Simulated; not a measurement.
Calculated Sn-119 Mössbauer parameters for SnP₂O₇

Cell: an entry of the Crystallography Open Database (COD), ions relaxed with PBE at fixed cell.

Space group Pa-3 (No. 205); a = 8.2500 Å.

| site | Wyckoff | site symmetry | x | y | z |
| --- | --- | --- | --- | --- | --- |
| Sn | 4a | .-3. | 0.0000 | 0.0000 | 0.0000 |
| P | 8c | .3. | 0.3883 | 0.3883 | 0.3883 |
| O13 | 4b | .-3. | 0.5000 | 0.5000 | 0.5000 |
| O17 | 24d | 1 | 0.4509 | 0.2160 | 0.3959 |

One atom of each set is listed.

Computed with an electronic-structure code: DFT, r2SCAN, plane waves and PAW, scalar-relativistic, 500 eV cutoff, Γ-centred 3×3×3 k-points, Fermi–Dirac smearing 0.02 eV.

Isomer shifts (against SnO₂) follow from the electron density at the nucleus, δ = α(ρ − ρ₀), with α = 0.093 mm s⁻¹ a₀³ and ρ₀ = 183072.84 a₀⁻³ from a line fitted to 8 measured compounds at this level of theory (rms miss 0.14 mm/s). ΔE_Q = ½eQV_zz(1 + η²/3)^½ with Q = -0.132 b for the 23.9 keV state.

Problem. Give the isomer shift and quadrupole splitting of each Sn site.

Solution. 

```
site  atoms    first shell  ρ − ρ₀ (a₀⁻³)  δ (mm/s)  ΔE_Q (mm/s)     η
  Sn      4  6 O at 2.02 Å           -5.5     -0.51         0.30  0.00
```

The shift of Sn is typical of Sn(IV) in an ionic setting.

The largest force is 0.4 eV/Å, so the atoms aren't at the calculated equilibrium and relaxing them would move these values. Without spin–orbit coupling (the program notes it for Sn) the gradients can shift by some per cent, and by up to a factor of two, as the program warns. With these PAW files V_zz is typically within 2 to 3 % of all-electron values, but misses above 10 % occur on Sn. The database positions were far from equilibrium, so the relaxed structure may not be the compound's real one. Shifts outside the range of the fitted compounds (-0.5 to 3.2 mm/s for Sn) are extrapolations.

Timing: the run behind this (40 atoms in its input) took 2.6 min of wall time on one thread of AMD EPYC 7R43 (Zen 3). Command: `dft run input.yaml --threads 1 --pin off --max-ram 3072MiB --backend cpu --events-out ev --progress --plain --runs-dir out`. The host was shared with other jobs. The program was a development build.
